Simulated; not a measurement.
Input and command of a plane-wave DFT calculation:

```yaml
crystal:
  lattice:
    - [0.0, 3.248178239, 3.248178239]
    - [3.248178239, 0.0, 3.248178239]
    - [3.248178239, 3.248178239, 0.0]
  atoms:
    - { symbol: K, position: [0.0, 0.0, 0.0] }
    - { symbol: Pb, position: [0.5, 0.5, 0.5] }
basis:
  ecutwfc: 420
kpoints:
  mp_grid: { grid: [4, 4, 4] }
hamiltonian:
  xc: pbe
scf:
  occupations: { method: gaussian, width: 0.1 }
  lower_state_search: "off"
output:
  forces: true
  stress: true
  eigenvalues: true
relax:
  adjacent_minimum: "off"
  f_tol: 0.04
  max_steps: 70
  cell: { stress_tol: 0.4 }
```

```bash
dft run input.yaml --threads 1 --pin off --max-ram 2560MiB --backend cpu --events-out ev --progress --plain --runs-dir out
```

Processor: Intel(R) Xeon(R) 6975P-C (Granite Rapids), 1 thread, on a host shared with other jobs.

**Question.** How long does it run, and how much memory does it take?

**Answer.** About 2.6 s on 1 thread of Intel(R) Xeon(R) 6975P-C (Granite Rapids), with other jobs on the host, peak memory 0.36 GiB. It solves 16 bands at 8 k points (the mesh reduced by the symmetry that the task leaves, which can be less than the crystal's) with about 1807 plane waves (on the last cell), in 25 SCF iterations over 5 ionic steps.
